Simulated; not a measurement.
Input and command of a plane-wave DFT calculation:

```yaml
crystal:
  lattice:
    - [4.6451304015, 0.0, 0.0]
    - [-2.3225652008, 4.0228009316, 0.0]
    - [0.0, 0.0, 6.6520958385]
  atoms:
    - { symbol: Na, position: [0.3333333333, 0.6666666667, 0.7121708805] }
    - { symbol: Na, position: [0.6666666667, 0.3333333333, 0.2878291195] }
    - { symbol: Na, position: [0.0, 0.0, 0.5] }
    - { symbol: Al, position: [0.0, 0.0, 0.0] }
    - { symbol: As, position: [0.3333333333, 0.6666666667, 0.1887503011] }
    - { symbol: As, position: [0.6666666667, 0.3333333333, 0.8112496989] }
basis:
  ecutwfc: 420
kpoints:
  mp_grid: { grid: [12, 12, 6] }
hamiltonian:
  xc: pbe
scf:
  occupations: { method: gaussian, width: 0.1 }
output:
  forces: true
  stress: true
  eigenvalues: true
relax:
  adjacent_minimum: "off"
  f_tol: 0.01
  max_steps: 80
  cell: { stress_tol: 0.05 }
```

```bash
dft run input.yaml --threads 1 --pin off --max-ram 2560MiB --backend cpu --events-out ev --progress --plain --runs-dir out
```

Processor: Arm Neoverse V1, 1 thread, on a host shared with other jobs.

Question: Estimate time, memory and problem size.

Answer: About 110 s on 1 thread of Arm Neoverse V1 (shared host), peak memory 0.59 GiB. It solves 36 bands at 100 k points (the mesh reduced by symmetry) with about 2453 plane waves (on the last cell), in 27 SCF iterations over 4 ionic steps.
